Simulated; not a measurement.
## Sr2CaTeO6 with one atom moved — ⁸⁷Sr NMR of the central transition

Cell: a structure deposited in the COD, relaxed with r2SCAN at fixed cell and then changed (atom 5 (Ca) moved by 0.05 Å).

```
Sr Ca Te O
1.0
     5.79919    0.00000    0.00000
     0.00000    5.83756    0.00000
    -5.77129    0.00000    8.21744
Sr Ca Te O
4 2 2 12
Direct
  0.25774 0.46481 0.75001
  0.74226 0.96481 0.74999
  0.74226 0.53519 0.24999
  0.25774 0.03519 0.25001
  0.00862 0.50000 0.00000
  0.00000 0.00000 0.50000
  0.50000 0.00000 0.00000
  0.50000 0.50000 0.50000
  0.35450 0.26639 0.04281
  0.64550 0.76639 0.45719
  0.64550 0.73361 0.95719
  0.35450 0.23361 0.54281
  0.27353 0.80695 0.03808
  0.72647 0.30695 0.46192
  0.72647 0.19305 0.96192
  0.27353 0.69305 0.53808
  0.19596 0.02167 0.77221
  0.80404 0.52167 0.72779
  0.80404 0.97833 0.22779
  0.19596 0.47833 0.27221
```

Atoms are numbered from 1 in the order listed; like atoms form one site, named after its first atom.

Computed with an electronic-structure code: DFT, r2SCAN, plane waves and PAW, scalar-relativistic, 500 eV cutoff, Γ-centred 5×4×3 k-points, Fermi–Dirac smearing 0.02 eV.

⁸⁷Sr has I = 9/2 and Q = 305.0 mb (Pyykkö 2018); at 18.8 T its Larmor frequency is ν₀ = 34.8 MHz. Only the quadrupole interaction is simulated: positions count from each site's isotropic chemical shift, and shift anisotropy, dipolar and J coupling are left out.

(1) Simulate the second-order pattern (static powder, Gaussian broadening 10 kHz) of site Sr1 (8 O at 2.53–2.91 Å; also 2 O at 3.29–3.32 Å).

Answers

(1) The calculation gives C_Q = -34.6 MHz and η = 0.40, so ν_Q = 1.44 MHz and the centre of gravity lies at -1445 ppm (-50.3 kHz).

| offset (kHz) | height |
| --- | --- |
| -244.9 | 0 |
| -235.1 | 0 |
| -225.3 | 13 |
| -215.5 | 39 |
| -205.7 | 43 |
| -195.9 | 45 |
| -186.1 | 46 |
| -176.3 | 48 |
| -166.5 | 50 |
| -156.7 | 53 |
| -146.9 | 56 |
| -137.1 | 59 |
| -127.4 | 64 |
| -117.6 | 70 |
| -107.8 | 80 |
| -98.0 | 100 |
| -88.2 | 91 |
| -78.4 | 76 |
| -68.6 | 70 |
| -58.8 | 66 |
| -49.0 | 63 |
| -39.2 | 62 |
| -29.4 | 61 |
| -19.6 | 61 |
| -9.8 | 61 |
| 0.0 | 60 |
| 9.8 | 51 |
| 19.6 | 50 |
| 29.3 | 54 |
| 39.1 | 59 |
| 48.9 | 69 |
| 58.7 | 93 |
| 68.5 | 99 |
| 78.3 | 59 |
| 88.1 | 48 |
| 97.9 | 43 |
| 107.7 | 37 |
| 117.5 | 12 |
| 127.3 | 0 |
| 137.1 | 0 |

Without spin–orbit coupling (the program notes it for Sr) the gradients can shift by some per cent, and by up to a factor of two, as the program warns. The atoms aren't relaxed after the move (largest force 0.5 eV/Å).

The run behind this (20 atoms in its input) took 68 s (wall time) on 4 threads of Arm Neoverse V2. The command was `dft run input.yaml --threads 4 --pin off --max-ram 8192MiB --backend cpu --events-out ev --progress --plain --runs-dir out`. The host was shared, and the program was a development build.
